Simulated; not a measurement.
Structure: LaYN2, ordered on the wurtzite lattice (P3m1) with 4 atoms a cell, at its r2SCAN minimum. The symmetry is P3m1 (No. 156, trigonal); conventional cell a = 4.052 Å, c = 5.543 Å, 19.70 Å³ an atom. Y has 4 N at 2.25–2.36 Å; La has 4 N at 2.38–2.55 Å; N has 1 Y at 2.25 Å and 3 La at 2.38 Å; N has 3 Y at 2.36 Å and 1 La at 2.55 Å.

```cif
data_structure
_symmetry_space_group_name_H-M 'P 1'
_symmetry_Int_Tables_number 1
_cell_length_a 4.0515
_cell_length_b 4.0515
_cell_length_c 5.5434
_cell_angle_alpha 90.000
_cell_angle_beta 90.000
_cell_angle_gamma 120.000
_cell_volume 78.80
loop_
_atom_site_label
_atom_site_type_symbol
_atom_site_fract_x
_atom_site_fract_y
_atom_site_fract_z
_atom_site_occupancy
Y1 Y 0.33333 0.66667 0.97675 1
La1 La 0.66667 0.33333 0.46486 1
N1 N 0.33333 0.66667 0.38338 1
N2 N 0.66667 0.33333 0.92500 1
```

The questions ask for values computed with a plane-wave code on this geometry. All values are calculated for a non-magnetic cell, which may be hypothetical.

Q: What gap does PBE give, and where are the band edges?

A: With PBE the valence top lies at H and the conduction bottom at Γ, 1.81 eV higher; the smallest vertical gap, at Γ, is 1.92 eV.

Q: What does PBE+SOC give for the gap (12×12×6 mesh)?

A: The PBE+SOC gap is indirect, 1.69 eV (H to Γ), below the direct gap of 1.92 eV at Γ. The gap differs by -0.12 eV from PBE's.

Q: What does r2SCAN give for the gap (12×12×6 mesh)?

A: With r2SCAN the valence top lies at H and the conduction bottom at Γ, 2.16 eV higher; the smallest vertical gap, at Γ, is 2.29 eV. The gap differs by +0.35 eV from PBE's.

Q: Order these levels by the gap that they give, smallest first.
A. HSE06
B. PBE0
C. r2SCAN
D. PBE

A: D (1.81 eV), C (2.16 eV), A (2.81 eV), B (3.50 eV).

Q: Roughly how does the cost of the HSE06 run (6×6×4) compare with r2SCAN's (12×12×6)?

A: About 7 times as much (2.1 core-minutes against 17 core-seconds, on 2 threads of AMD EPYC 9R45 96-Core Processor (Zen 5), on a shared host).

Q: What are ε∞ and the Born charges with r2SCAN?

A: The electronic dielectric tensor ε∞ is 6.30 along x and y, 6.29 along z. Born charges, averaged over directions: Y +3.04, La +3.62, N -3.48 to -3.18 e.

Only the levels marked +SOC include spin-orbit coupling.

The meshes of the hybrids are coarse, so their gaps aren't converged to the digits shown.
